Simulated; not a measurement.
The guess for Zr2NbTe4 was proposed by analogy with related compounds (C2/m, No. 12). Its size is a guess.

```cif
data_structure
_symmetry_space_group_name_H-M 'C2/m'
_symmetry_Int_Tables_number 12
_cell_length_a 14.9800
_cell_length_b 3.9000
_cell_length_c 6.9000
_cell_angle_alpha 90.000
_cell_angle_beta 117.400
_cell_angle_gamma 90.000
_cell_volume 357.89
loop_
_atom_site_label
_atom_site_type_symbol
_atom_site_symmetry_multiplicity
_atom_site_Wyckoff_symbol
_atom_site_fract_x
_atom_site_fract_y
_atom_site_fract_z
_atom_site_occupancy
Zr1 Zr 4 i 0.24000 0.50000 0.72000 1
Nb1 Nb 2 a 0.00000 0.00000 0.00000 1
Te1 Te 4 i 0.11300 0.00000 0.45000 1
Te2 Te 4 i 0.36300 0.00000 0.02300 1
```

Level of theory: DFT PBE, scalar-relativistic, plane waves, PAW. Cutoff 420 eV, Gaussian smearing, Γ-centred meshes. Cell and atoms relax first on a coarse mesh, the cell is then made exact in the group found at 0.06 to 0.08 Å, and last on a converged mesh; the steps can't lower the symmetry of their start. A test start found moments, so the last steps have collinear spin.

A guess keeps its type if space group and coordination stay and the shape of the cell changes little (axis ratios within about 15 %, angles within 6°); the volume may change.

Question: Will the relaxed cell still be of the starting type?

Answer: It keeps its type. The symmetry stays C2/m (No. 12). The volume per atom grows by 3.4 %, from 25.6 to 26.4 Å³. The shortest distance goes from 2.76 Å (Zr–Te) to 2.81 Å (Nb–Te). Counting neighbours within 15 % of an atom's shortest distance, the start has Nb 6, Te 4/5, Zr 6 and the end Nb 6, Te 4/5, Zr 6.

The last run used collinear spin, an 8×8×6 mesh (in the run's order of axes) for its 7-atom cell and Gaussian smearing of 0.10 eV. These runs have no spin–orbit coupling, which can matter for Te. The magnetic state reached may not be the lowest. A structure relaxed within its symmetry needn't be a true minimum. Another cell of the same search, in P2_1/m, lies 79 meV/atom lower, so this cell isn't the stable form at this level.

In counts of neighbours, a slash parts the counts of unlike sites.

Wall times, where recorded: PBE single point (7 atoms), 2.2 min; PBE cell relaxation (3 runs, 7 to 14 atoms), 84 s to 17 min each. They ran on one thread of AMD EPYC 7R43 (Zen 3). Launch command: `dft run input.yaml --threads 1 --pin off --max-ram 2560MiB --backend cpu --events-out ev --progress --plain --runs-dir out`. This isn't a like-for-like benchmark. The hosts were shared, so the times are rough. The program was a development build.
